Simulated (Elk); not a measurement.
Eigenvalues along a path: a virtual crystal with nuclear charges 82.26

```
cell (Å)
  -1.9579 1.9579 1.9579
  1.9579 -1.9579 1.9579
  1.9579 1.9579 -1.9579
atom  nuclear charge  fractional position
  1  82.26  0.0000 0.0000 0.0000
```

The cell is a prototype at a set volume, not relaxed; it needn't be the stable phase.

Level of theory: DFT with PBEsol, scalar-relativistic, in Elk 11.2.3 (with local patches); a Γ-centred 14×14×14 k mesh, Fermi–Dirac smearing of 0.054 eV, R·Kmax = 7.5, lmax = 8, sphere radii Z=82.26 2.60 bohr, no spin polarisation. all-electron APW+lo with Dirac cores.

Fractional nuclear charges stand for the mean of neighbouring elements (virtual-crystal approximation).

Spin–orbit coupling is left out of the bands (the Dirac cores keep it), which matters for the heavy atoms. Elk's basis wasn't converged run by run.

Path points, in fractions of the reciprocal vectors: Γ (0.000, 0.000, 0.000), H (0.500, -0.500, 0.500), N (0.000, 0.000, 0.500), P (0.250, 0.250, 0.250). The distance column jumps between branches of the path. Levels in eV from the Fermi level; bands 1 to 11, counted from the lowest band of the run. The gap is zero.

```
# k(1/Å) point b1 b2 b3 b4 b5 b6 b7 b8 b9 b10 b11
0.000 Γ -18.48 -18.48 -18.48 -18.27 -18.27 -12.35 7.13 7.13 7.13 11.33 11.33
0.160 - -18.48 -18.48 -18.47 -18.27 -18.27 -12.24 6.26 6.76 6.76 10.48 11.04
0.321 - -18.46 -18.46 -18.46 -18.29 -18.26 -11.94 4.68 5.79 5.79 9.19 11.01
0.481 - -18.43 -18.43 -18.42 -18.32 -18.26 -11.44 3.11 4.56 4.56 8.00 11.45
0.642 - -18.39 -18.39 -18.37 -18.35 -18.28 -10.74 1.74 3.31 3.31 6.98 12.24
0.802 - -18.39 -18.36 -18.36 -18.32 -18.32 -9.88 0.62 2.15 2.15 6.13 13.29
0.963 - -18.42 -18.36 -18.29 -18.29 -18.27 -8.89 -0.22 1.14 1.14 5.45 11.04
1.123 - -18.45 -18.42 -18.24 -18.24 -18.22 -7.84 -0.76 0.31 0.31 4.93 8.59
1.284 - -18.50 -18.47 -18.19 -18.19 -18.19 -6.87 -0.98 -0.30 -0.30 4.56 6.48
1.444 - -18.52 -18.50 -18.17 -18.16 -18.16 -6.17 -0.91 -0.67 -0.67 4.34 4.90
1.605 H -18.53 -18.53 -18.16 -18.16 -18.16 -5.92 -0.80 -0.80 -0.80 4.27 4.27
1.767 - -18.51 -18.51 -18.17 -18.16 -18.16 -6.16 -1.14 -0.67 -0.47 4.50 4.77
1.929 - -18.48 -18.47 -18.23 -18.19 -18.14 -6.71 -1.89 -0.30 0.31 5.21 6.00
2.091 - -18.46 -18.42 -18.31 -18.24 -18.14 -7.32 -2.70 0.30 1.25 6.42 7.63
2.253 - -18.44 -18.41 -18.37 -18.28 -18.13 -7.86 -3.42 1.07 2.22 8.06 9.51
2.415 - -18.49 -18.44 -18.32 -18.28 -18.13 -8.25 -3.98 1.92 3.22 9.13 10.30
2.577 - -18.54 -18.46 -18.28 -18.27 -18.12 -8.50 -4.32 2.67 4.21 7.94 9.10
2.739 N -18.56 -18.47 -18.28 -18.27 -18.13 -8.58 -4.44 3.00 4.79 7.20 8.63
2.901 - -18.55 -18.47 -18.27 -18.27 -18.14 -9.01 -3.80 3.14 4.88 7.28 8.69
3.063 - -18.54 -18.46 -18.28 -18.26 -18.19 -9.87 -2.31 3.55 5.16 7.52 8.88
3.225 - -18.52 -18.45 -18.29 -18.26 -18.26 -10.72 -0.42 4.20 5.58 7.92 9.20
3.388 - -18.51 -18.45 -18.35 -18.29 -18.26 -11.42 1.70 5.04 6.11 8.53 9.66
3.550 - -18.50 -18.47 -18.42 -18.28 -18.27 -11.93 3.93 5.96 6.63 9.36 10.24
3.712 - -18.49 -18.48 -18.47 -18.27 -18.27 -12.24 6.03 6.77 7.00 10.43 10.91
3.874 Γ -18.48 -18.48 -18.48 -18.27 -18.27 -12.35 7.13 7.13 7.13 11.33 11.33
4.037 - -18.48 -18.48 -18.46 -18.27 -18.27 -12.24 5.99 6.89 6.89 10.64 10.64
4.201 - -18.48 -18.48 -18.41 -18.27 -18.27 -11.92 3.96 6.03 6.03 10.27 10.27
4.364 - -18.49 -18.49 -18.34 -18.28 -18.28 -11.40 1.94 4.73 4.73 10.65 10.65
4.528 - -18.49 -18.49 -18.28 -18.27 -18.27 -10.69 0.14 3.34 3.34 11.50 11.50
4.691 - -18.48 -18.48 -18.27 -18.27 -18.24 -9.83 -1.32 2.01 2.01 12.66 12.66
4.855 - -18.46 -18.46 -18.27 -18.27 -18.24 -8.94 -2.30 0.81 0.81 14.02 14.02
5.018 - -18.44 -18.44 -18.27 -18.27 -18.27 -8.24 -2.60 -0.23 -0.23 15.47 15.47
5.182 - -18.40 -18.40 -18.34 -18.26 -18.26 -7.92 -2.04 -1.10 -1.10 16.74 16.74
5.263 P -18.38 -18.38 -18.38 -18.26 -18.26 -7.89 -1.45 -1.45 -1.45 17.06 17.06
5.345 - -18.42 -18.36 -18.36 -18.26 -18.26 -7.90 -1.76 -1.76 -0.72 16.36 16.76
5.509 - -18.48 -18.33 -18.33 -18.26 -18.26 -7.97 -2.21 -2.21 1.05 13.71 14.72
5.672 - -18.51 -18.33 -18.33 -18.25 -18.25 -7.98 -2.44 -2.44 3.02 11.10 12.52
5.836 - -18.49 -18.36 -18.36 -18.23 -18.23 -7.86 -2.45 -2.45 4.67 9.19 10.47
5.999 - -18.43 -18.40 -18.40 -18.20 -18.20 -7.60 -2.26 -2.26 4.36 8.62 8.62
6.163 - -18.44 -18.44 -18.35 -18.18 -18.18 -7.19 -1.90 -1.90 2.66 6.98 6.98
6.326 - -18.48 -18.48 -18.25 -18.16 -18.16 -6.67 -1.43 -1.43 0.97 5.61 5.61
6.490 - -18.51 -18.51 -18.18 -18.16 -18.16 -6.16 -0.99 -0.99 -0.30 4.64 4.64
6.653 H -18.53 -18.53 -18.16 -18.16 -18.16 -5.92 -0.80 -0.80 -0.80 4.27 4.27
8.043 P -18.38 -18.38 -18.38 -18.26 -18.26 -7.89 -1.45 -1.45 -1.45 17.06 17.06
8.123 - -18.42 -18.38 -18.35 -18.26 -18.26 -7.91 -2.00 -1.38 -0.87 16.46 16.74
8.283 - -18.47 -18.40 -18.28 -18.27 -18.26 -8.06 -2.93 -0.79 0.43 14.00 14.86
8.444 - -18.50 -18.43 -18.27 -18.26 -18.20 -8.28 -3.66 0.25 1.85 11.46 12.52
8.604 - -18.54 -18.45 -18.27 -18.27 -18.16 -8.46 -4.16 1.58 3.33 9.17 10.43
8.765 - -18.55 -18.47 -18.27 -18.27 -18.13 -8.57 -4.41 2.78 4.56 7.49 8.89
8.845 N -18.56 -18.47 -18.28 -18.27 -18.13 -8.58 -4.44 3.00 4.79 7.20 8.63
```

Run time: the Elk run behind this took 24 s of wall time on one thread of Arm Neoverse N1. The command was `OMP_NUM_THREADS=1 elk`. The host was shared with other jobs, which can slow a run.
